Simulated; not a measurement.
¹¹³In NMR of the central transition in InPH4O6

Cell: a diffraction structure from the COD, ions relaxed with PBE at fixed cell.

Space group P2_1/c (No. 14); a = 5.4508, b = 10.2229, c = 10.2997 Å, β = 120.44°.

```
site  Wyckoff  site symmetry       x       y       z
  In       4e              1  0.8843  0.6734  0.2936
  H5       4e              1  0.0953  0.4612  0.2522
  H9       4e              1  0.3753  0.5479  0.3019
 H13       4e              1  0.6283  0.6553  0.9770
 H17       4e              1  0.4055  0.6820  0.0307
   P       4e              1  0.2701  0.8563  0.1761
 O25       4e              1  0.0599  0.8371  0.2345
 O29       4e              1  0.1665  0.7820  0.0251
 O33       4e              1  0.5663  0.8009  0.2945
 O37       4e              1  0.2929  0.0054  0.1531
 O41       4e              1  0.1637  0.5524  0.2518
 O45       4e              1  0.5853  0.6341  0.0574
```

One atom of each set is listed.

Level of theory: DFT, r2SCAN, plane waves and PAW, scalar-relativistic, 500 eV cutoff, Γ-centred 5×3×3 k-points, Fermi–Dirac smearing 0.02 eV.

¹¹³In has I = 9/2 and Q = 761.0 mb (Pyykkö 2018); at 14.1 T its Larmor frequency is ν₀ = 132.0 MHz (from the bare nuclear moment; shielding lowers the observed one by a per cent or two). Only the quadrupole interaction is simulated: positions count from each site's isotropic chemical shift, and shift anisotropy, dipolar and J coupling are left out.

(1) Simulate the second-order pattern (static powder, Gaussian broadening 5 kHz) of site In (6 O at 2.13–2.17 Å).

Answers

(1) The calculation gives C_Q = -48.6 MHz and η = 0.54, so ν_Q = 2.03 MHz and the centre of gravity lies at -206 ppm (-27.2 kHz).

(offset (kHz), height): (-139.2, 0), (-132.3, 2), (-125.3, 26), (-118.3, 36), (-111.4, 38), (-104.4, 39), (-97.4, 41), (-90.5, 43), (-83.5, 45), (-76.5, 48), (-69.6, 51), (-62.6, 55), (-55.7, 60), (-48.7, 68), (-41.7, 87), (-34.8, 88), (-27.8, 72), (-20.8, 67), (-13.9, 64), (-6.9, 64), (0.1, 64), (7.0, 57), (14.0, 57), (20.9, 69), (27.9, 100), (34.9, 59), (41.8, 42), (48.8, 37), (55.8, 34), (62.7, 24), (69.7, 1), (76.7, 0)

The largest force is 0.5 eV/Å, so the atoms aren't at the calculated equilibrium and relaxing them would move these values. Without spin–orbit coupling (the program notes it for In) the gradients can shift by some per cent, and by up to a factor of two, as the program warns. The database positions were far from equilibrium, so the relaxed structure may not be the compound's real one.

The run took 45 s of wall time (2.6 min of CPU time) and 3.9 GiB at its peak, on 4 threads of Intel Xeon 6975P-C (Granite Rapids) (x86_64; 16 cores open to the job, memory cap 8.0 GiB, no GPU), a shared host with a load of 0.3 a core.
